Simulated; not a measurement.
Al₃InN₄, ordered on the zincblende lattice (I-42m) with 8 atoms a cell, relaxed with r2SCAN. Al has 4 N at 1.91 Å; N has 3 Al at 1.89–1.91 Å and 1 In at 2.13 Å; Al has 4 N at 1.89 Å; In has 4 N at 2.13 Å.

Space group I-42m (No. 121). a = 4.534 Å, b = 4.534 Å, c = 8.972 Å, α = 90.00°, β = 90.00°, γ = 90.00°

| atom | site | symmetry | x | y | z |
| --- | --- | --- | --- | --- | --- |
| Al | 4d | -4.. | 0.0000 | 0.5000 | 0.2500 |
| N | 8i | ..m | 0.2263 | 0.7737 | 0.3649 |
| Al | 2b | -42m | 0.5000 | 0.5000 | 0.0000 |
| In | 2a | -42m | 0.0000 | 0.0000 | 0.0000 |

3 runs of the program on this cell differ in the functional (and in the settings that go with it). Levels are in eV from each run's valence top; v1 is the last filled band, c1 the first empty one.

Run A, mean stress -1.0 GPa (compression positive):
```tsv
point	v4	v3	v2	v1	c1	c2
Γ	-2.02	-0.25	0.00	0.00	4.47	5.39
X	-0.89	-0.48	-0.20	-0.15	7.20	8.12
P	-1.27	-0.89	-0.20	-0.20	7.32	8.70
N	-1.69	-0.98	-0.74	-0.64	7.47	7.83
M	-1.70	-1.49	-0.59	-0.59	5.40	5.40
S	-1.70	-1.44	-0.52	-0.41	6.57	7.34
```

Run B, mean stress +4.4 GPa (compression positive):
```tsv
point	v4	v3	v2	v1	c1	c2
Γ	-1.86	-0.25	0.00	0.00	2.53	3.52
X	-0.78	-0.43	-0.22	-0.15	5.00	5.99
P	-1.13	-0.78	-0.20	-0.20	5.10	6.52
N	-1.54	-0.93	-0.66	-0.61	5.26	5.74
M	-1.53	-1.41	-0.58	-0.58	3.53	3.53
S	-1.52	-1.32	-0.47	-0.40	4.56	5.33
```

Run C, mean stress 0.0 GPa (compression positive):
```tsv
point	v4	v3	v2	v1	c1	c2
Γ	-1.91	-0.25	0.00	0.00	3.02	4.04
X	-0.82	-0.44	-0.21	-0.14	5.55	6.67
P	-1.19	-0.82	-0.19	-0.19	5.65	7.21
N	-1.57	-0.92	-0.68	-0.61	5.81	6.35
M	-1.59	-1.42	-0.57	-0.57	4.07	4.07
S	-1.57	-1.35	-0.48	-0.39	5.12	5.90
```

Task: Match the runs to PBE, r2SCAN, PBE0.

Result: A is PBE0, B is PBE, C is r2SCAN. In order of the gap: PBE 2.53, r2SCAN 3.02, PBE0 4.47 eV. The stress vanishes for r2SCAN, which relaxed the cell.

Spin-unpolarised throughout. Whether this structure exists isn't addressed.

No spin-orbit coupling is included; it can move band edges with weight on the heavy atoms by tenths of an eV.

The program warns that its thresholds are loose for a hybrid's stress.

The meshes of the hybrids are coarse, so their gaps aren't converged to the digits shown.

Wall-clock times with 8 atoms in the input: PBE band structure, 10 s on 2 threads; r2SCAN single point, 12 s on 2 threads; r2SCAN relaxation, 41 s on 2 threads; PBE relaxation, 53 s on 2 threads; PBE0 single point, 84 s on one NVIDIA H100 GPU, with 2 threads. They ran on 2 threads of AMD EPYC 7R13 (Zen 3), plus one NVIDIA H100 GPU for one of the runs. This isn't a like-for-like benchmark. The hosts were shared, so the times are rough. The program was a development build.
